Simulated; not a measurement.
Structure: an ordered 8-atom cell of AlIn3Sb4 on the zincblende lattice (R3m), at its r2SCAN minimum. Space group R3m (No. 160), trigonal; a = 4.569 Å, c = 44.752 Å in the conventional setting, 33.71 Å³ an atom. Al has 4 Sb at 2.67–2.75 Å; In has 4 Sb at 2.82–2.84 Å; In has 4 Sb at 2.81–2.83 Å; In has 4 Sb at 2.82–2.83 Å; Sb has 3 Al at 2.75 Å and 1 In at 2.84 Å; Sb has 4 In at 2.82–2.83 Å; Sb has 4 In at 2.81–2.83 Å; Sb has 1 Al at 2.67 Å and 3 In at 2.82 Å.

```cif
data_structure
_symmetry_space_group_name_H-M 'P 1'
_symmetry_Int_Tables_number 1
_cell_length_a 15.1488
_cell_length_b 15.1488
_cell_length_c 15.1488
_cell_angle_alpha 17.346
_cell_angle_beta 17.346
_cell_angle_gamma 17.346
_cell_volume 269.66
loop_
_atom_site_label
_atom_site_type_symbol
_atom_site_fract_x
_atom_site_fract_y
_atom_site_fract_z
_atom_site_occupancy
Al1 Al 0.99989 0.99989 0.99989 1
In1 In 0.25196 0.25196 0.25196 1
In2 In 0.50004 0.50004 0.50004 1
In3 In 0.74826 0.74826 0.74826 1
Sb1 Sb 0.31553 0.31553 0.31553 1
Sb2 Sb 0.56329 0.56329 0.56329 1
Sb3 Sb 0.81145 0.81145 0.81145 1
Sb4 Sb 0.05958 0.05958 0.05958 1
```

The questions ask for values computed with a plane-wave code on this geometry. The calculation is spin-unpolarised, and the structure need not be a phase that has been made.

Q: What gap does PBE give, and where are the band edges?

A: PBE gives a gap of zero: filled and empty bands touch at Γ.

Q: Estimate the gap with r2SCAN on 6×6×6.

A: The r2SCAN gap is direct at Γ: 0.40 eV.

Q: What does HSE06 give for the gap (4×4×4 mesh)?

A: With HSE06 the gap is 0.66 eV and direct, at Γ.

No spin-orbit coupling is included; it can move band edges with weight on the heavy atoms by tenths of an eV.

Wall time of the runs with 8 atoms in the input: PBE band structure, 52 s; r2SCAN single point, 58 s; PBE relaxation, 1.9 min; r2SCAN relaxation, 5.7 min; HSE06 single point, 14 min. They ran on 4 threads of Arm Neoverse N1. Launch command: `dft run input.yaml --threads 4 --pin off --max-ram 6451MiB --backend cpu --events-out ev --progress --plain --runs-dir out`. The times give a sense of scale, and aren't a controlled comparison. The hosts were shared with other jobs. The program was a development build.
